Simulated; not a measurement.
Method: DFT PBE, scalar-relativistic, plane waves, PAW. All cells share a 420 eV cutoff and Γ-centred k meshes spaced at most about 0.3 Å⁻¹ (2π included). No spin polarisation in the final relaxations.

Temperature and zero-point effects are left out.

Two relaxed structures of Y3ScO6:

A.

```
Y Sc O
1.0
     1.81710    1.04910   12.11293
    -1.81710    1.04910   12.11293
     0.00000   -2.09821   12.11293
Y Sc O
3 1 6
Direct
  0.40966 0.40966 0.40966
  0.66101 0.66101 0.66101
  0.82583 0.82583 0.82583
  0.24816 0.24816 0.24816
  0.30751 0.30751 0.30751
  0.47200 0.47200 0.47200
  0.58972 0.58972 0.58972
  0.75703 0.75703 0.75703
  0.03121 0.03121 0.03121
  0.19413 0.19413 0.19413
```

B.

```
Y Sc O
1.0
     3.61067    0.00000    0.00000
    -1.80534    3.12694    0.00000
     0.00000    0.00000   11.64246
Y Sc O
3 1 6
Direct
  0.66667 0.33333 0.87148
  0.33333 0.66667 0.12834
  0.33333 0.66667 0.61159
  0.66667 0.33333 0.36886
  0.66667 0.33333 0.18879
  0.66667 0.33333 0.67300
  0.33333 0.66667 0.33288
  0.33333 0.66667 0.82310
  0.00000 0.00000 0.00836
  0.00000 0.00000 0.49358
```

Question: Which is lower in energy, and by how much?

Answer: A is lower, by 29 meV/atom. A has space group R3m (No. 160), 13.9 Å³/atom and a gap of 2.98 eV on its mesh; B has space group P3m1 (No. 156), 13.1 Å³/atom and a gap of 3.62 eV. Counting O atoms around Sc and Y (those within 1.25 times the shortest such distance or 1.15 times the sum of covalent radii, 1.27 where that leaves under three; a plus sign parts nearer from farther groups; a slash parts the counts of unlike sites), A has Y 3+4/4+3, Sc 5 and B has Y 3+4/4+3/7, Sc 4+3. The lower one is the more open, so pressure narrows the difference. Both come from invented guesses.

Kohn–Sham gaps at this level usually fall short of measured ones. Cells relaxed within their symmetry can be saddle points. The R3m cell of Y3ScO6 came from shaking the P3m1 one.

Cost: of two of the runs behind this (PBE cell relaxation; inputs of 10 atoms), the shorter took 15 s of wall time and the longer 21 s, on 4 threads of Arm Neoverse V1. Launch command: `dft run input.yaml --threads 4 --pin off --max-ram 8192MiB --backend cpu --events-out ev --progress --plain --runs-dir out`. The hosts were shared, so the times are rough. The program was a development build.
